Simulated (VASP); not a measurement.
GaF:

```
CELL_PARAMETERS angstrom
0.00000 2.57696 2.57696
2.57696 0.00000 2.57696
2.57696 2.57696 0.00000
ATOMIC_POSITIONS crystal
Ga 0.25000 0.25000 0.25000
F 0.00000 0.00000 0.00000
```

The cell was built by a generator and needn't be a form met in nature.

```yaml
Program: VASP 6.6.1
Task: relaxation of cell and atoms
Functional: BLYP
Potentials_or_basis: VASP PAW PBE potentials, release 64 (Ga_d, F)
Cutoff: 600 eV
k_mesh: 9 × 9 × 9
Occupations: fermi-dirac, width 0.05 eV
Spin: no spin polarisation
```

At the start: pressure 17.6 GPa; volume 17.11 Å³/atom.

**Question.** How do energy, volume and symmetry change on relaxing?

**Answer.** Over 4 steps the energy falls by 286.2 meV/atom and the volume is 23.84 Å³/atom (+39.3 %); space group F-43m (No. 216, to 0.05 Å).

The path:
```
step  energy change (eV)  largest force (eV/Å)  pressure (GPa)  volume (Å³)
   1              0.0000                0.0000           17.60        34.23
   2             -0.5486                0.0000            2.50        44.41
   3             -0.5713                0.0000            0.52        46.95
   4             -0.5724                0.0000            0.03        47.68
```

Final structure:
```
Ga F
1.0
     0.00000    2.87811    2.87811
     2.87811    0.00000    2.87811
     2.87811    2.87811    0.00000
Ga F
1 1
Cartesian
  1.4391 1.4391 1.4391
  0.0000 0.0000 0.0000
```

Caveat: the volume moved by over 15 % at a fixed basis, so the end points are rough; the PAW data sets were made with another functional, which shifts forces and pressure a little.

Timing: the BLYP cell relaxation behind this (2 atoms in its input) needed 64 s on one MPI rank of Intel Xeon Platinum 8488C (Sapphire Rapids). Command: `mpirun -np 1 vasp_std > vasp.out`. The host was shared with other jobs, which can slow a run.
